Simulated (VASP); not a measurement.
## LaSe: single point with PBE

The system is LaSe.

```xyz
2
Lattice="0.0000 2.9738 2.9738 2.9738 0.0000 2.9738 2.9738 2.9738 0.0000" Properties=species:S:1:pos:R:3 pbc="T T T"
La    0.0000    0.0000    0.0000
Se    2.9738    2.9738    2.9738
```

The cell was built by a generator and needn't be a form met in nature.

```yaml
Program: VASP 6.6.1
Task: single point
Functional: PBE
Potentials_or_basis: VASP PAW PBE potentials, release 64 (La, Se)
Cutoff: 520 eV
k_mesh: 10 × 10 × 10
Occupations: gaussian, width 0.2747 eV
Spin: no spin polarisation
Dipole_correction: no
Further_INCAR_settings: ALGO = Normal; EDIFF = 1e-06; NBANDS = 16
```

The pressure is 6.5 GPa and the band gap on the k mesh is none (metal or under the smearing width).

Levels at points of the mesh, in eV from the Fermi level:
```csv
k point,band 6,band 7,band 8,band 9,band 10,band 11
"(0.00, 0.00, 0.00)",-2.95,-2.95,-2.95,0.10,0.10,0.10
"(0.50, 0.00, 0.00)",-5.78,-4.61,-4.61,1.10,1.54,1.54
"(0.50, 0.50, 0.00)",-3.63,-3.08,-3.08,-1.91,1.71,1.71
```

Run time: 25 s on 1 thread of AMD EPYC 9R45 96-Core Processor (Zen 5) (shared host), peak memory 0.18 GiB.

The run has no spin-orbit coupling, so splittings on La are missing.
